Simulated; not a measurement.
# Bands of AsP

```
CELL_PARAMETERS angstrom
4.44220 0.00000 0.00000
-2.22110 3.84706 0.00000
0.00000 0.00000 5.45984
ATOMIC_POSITIONS crystal
As 0.33333 0.66667 0.97176
As 0.66667 0.33333 0.47176
P 0.33333 0.66667 0.40424
P 0.66667 0.33333 0.90424
```

Atoms are numbered in the order listed.

The cell was built from the wurtzite type and relaxed in the same program, and has space group P6_3mc; it needn't be a known or the stable phase.

These are results of DFT, PBE, all-electron LAPW, scalar-relativistic, not measurements.

Settings: a Γ-centred 12×12×7 k mesh, Fermi–Dirac smearing of 0.05 eV, basis error target 1 meV/atom, no spin polarisation.

Points in fractions of the reciprocal vectors of this cell: Γ (0, 0, 0), M (0.5, 0, 0), K (0.333, 0.333, 0), A (0, 0, 0.5), L (0.5, 0, 0.5), H (0.333, 0.333, 0.5). The path joins them by straight lines in the order Γ–M–K–Γ–A–L–H–A–L; legs that retrace an earlier one aren't tabulated. Energies are in eV from the Fermi level.

(1) List the levels at A between -14 and 4.5 eV.

(2) List the levels at L between -14 and 4.5 eV.

(3) List the levels at K between -14 and 4.5 eV.

(4) What is the band gap?

## Answers

(1) -13.57 (×2), -7.59 (×2), -3.72 (×4), -2.44 (×2), 0.69 (×4), 2.69 (×2).

(2) -12.54 (×2), -10.21 (×2), -4.54 (×2), -3.09 (×2), -1.50 (×2), 0.85 (×2), 3.31 (×2), 3.74 (×2).

(3) -12.74 (×2), -9.22 (×2), -6.35, -5.23 (×2), -3.70, -0.28 (×2), 1.48, 2.24 (×2), 3.68.

(4) none: bands cross the Fermi level, a metal.

Timing: the run behind this (4 atoms in its input) took 2.7 min (wall time) on one thread (processor not recorded). The program was a development build.
